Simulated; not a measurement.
Computed with DFT PBE, scalar-relativistic, plane waves, PAW. Cutoff 420 eV, Γ-centred meshes of about 0.25 Å⁻¹ or finer for metals and 0.3 Å⁻¹ for insulators (2π included), Gaussian smearing. No spin polarisation.

These are static total energies at zero pressure.

Compare these two cells of Zr2H, each relaxed at this level.

1.

```cif
data_structure
_symmetry_space_group_name_H-M 'Pn-3m:1'
_symmetry_Int_Tables_number 224
_cell_length_a 4.6487
_cell_length_b 4.6487
_cell_length_c 4.6487
_cell_angle_alpha 90.000
_cell_angle_beta 90.000
_cell_angle_gamma 90.000
_cell_volume 100.46
loop_
_atom_site_label
_atom_site_type_symbol
_atom_site_symmetry_multiplicity
_atom_site_Wyckoff_symbol
_atom_site_fract_x
_atom_site_fract_y
_atom_site_fract_z
_atom_site_occupancy
Zr1 Zr 4 c 0.75000 0.25000 0.25000 1
H1 H 2 a 0.50000 0.50000 0.50000 1
```

2.

```cif
data_structure
_symmetry_space_group_name_H-M 'R-3m:H'
_symmetry_Int_Tables_number 166
_cell_length_a 3.2269
_cell_length_b 3.2269
_cell_length_c 15.8731
_cell_angle_alpha 90.000
_cell_angle_beta 90.000
_cell_angle_gamma 120.000
_cell_volume 143.14
loop_
_atom_site_label
_atom_site_type_symbol
_atom_site_symmetry_multiplicity
_atom_site_Wyckoff_symbol
_atom_site_fract_x
_atom_site_fract_y
_atom_site_fract_z
_atom_site_occupancy
Zr1 Zr 6 c 0.33333 0.66667 0.91467 1
H1 H 3 a 0.00000 0.00000 0.00000 1
```

Problem. Which would you expect to be lower, and how large is the difference?

Solution. Cell 1 is lower, by 56 meV/atom. Cell 1 has the cuprite type, space group Pn-3m (No. 224), 16.7 Å³/atom and no gap on its mesh; cell 2 has the anti-cadmium chloride type, space group R-3m (No. 166), 15.9 Å³/atom and no gap. Counting H atoms around Zr (those within 1.25 times the shortest such distance or 1.15 times the sum of covalent radii, 1.27 where that leaves under three), cell 1 has Zr 2 and cell 2 has Zr 3. The lower one is the more open, so pressure narrows the difference. In cell 1, Zr is surrounded by 2 H at 2.01 Å and 12 Zr at 3.29 Å; H has 4 Zr at 2.01 Å. In cell 2, Zr is surrounded by 3 H at 2.30 Å and 12 Zr at 3.18–3.29 Å; around H lie 6 Zr at 2.30 Å. Both come from trial cells of a structure search.

With hydrogen, zero-point motion can shift such differences by 10 meV/atom or more. Trial moments fell under 0.15 μB along the way in Pn-3m and R-3m; another start might hold them. With atoms moved at random, cell 1 and cell 2 came back.

Wall time of the runs, where recorded: PBE single point (2 runs, 3 to 6 atoms), 3.6 to 4 s each on one thread; PBE cell relaxation (2 runs, 3 to 6 atoms), 13 to 56 s each on one thread; PBE phonon run, 1.7 min on 3 threads. They ran on Intel Xeon 6975P-C (Granite Rapids). Launch command of the longest: `dft run input.yaml --threads 3 --pin off --max-ram 7680MiB --backend cpu --events-out ev --progress --plain --runs-dir out`. The times give a sense of scale, and aren't a controlled comparison. The hosts were shared, so the times are rough. The program was a development build.
